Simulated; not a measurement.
**What DFT gives for CaMg$_{2}$**

```
Ca Mg
1.0
     3.19942    5.53549   -0.04621
    -3.06423    5.45744   -0.01398
    -0.05227   -0.05637   10.13473
Ca Mg
4 8
Direct
  0.34674 0.31534 0.06562
  0.67483 0.64558 0.55892
  0.32534 0.33586 0.43924
  0.66337 0.68412 0.93668
  0.00011 0.00287 0.99582
  0.98337 0.99491 0.50161
  0.82472 0.85256 0.25188
  0.15423 0.66735 0.75805
  0.33357 0.82818 0.24877
  0.16378 0.18371 0.74784
  0.84405 0.33125 0.25016
  0.65523 0.16176 0.74923
```

Method: revPBE, no spin polarisation; PAW, plane waves to 420 eV, 4×4×2 (shifted by 0, 0.5, 0.5 steps) mesh, fermi-dirac occupations (width 0.1 eV), atoms fixed.

Q: Is there a gap?

A: It is a metal, with about 8 states/eV a cell as the mean within 0.25 eV of the Fermi level.

Q: What is the formation energy?

A: -0.11 eV an atom against the elements' usual phases (free molecules for gases, crystals otherwise, with no correction for O₂ or N₂), so it is bound against them; other compounds may still compete. Relaxing would lower it.

Q: Which atom feels the largest force, and which way?

A: The largest is on Ca1: 0.40 eV/Å, components (-0.35, 0.16, -0.07). It makes 148° with the line to a nearest neighbour, Mg7 at 3.49 Å, pointing away from it.

Q: How is the charge shared?

A: Bader charges in e: Ca +1.19, Mg -0.85 to -0.34. In the mean Ca gives up most and Mg takes most.

Origin: a strained cell with displaced atoms, so it need not be a known compound. Caveats: the k mesh is coarse if the cell is a metal; forces of this functional can be a tenth off on these datasets.

The run behind this (12 atoms in its input) took 1.8 min of wall time on 2 threads (processor not recorded). The program was a development build.
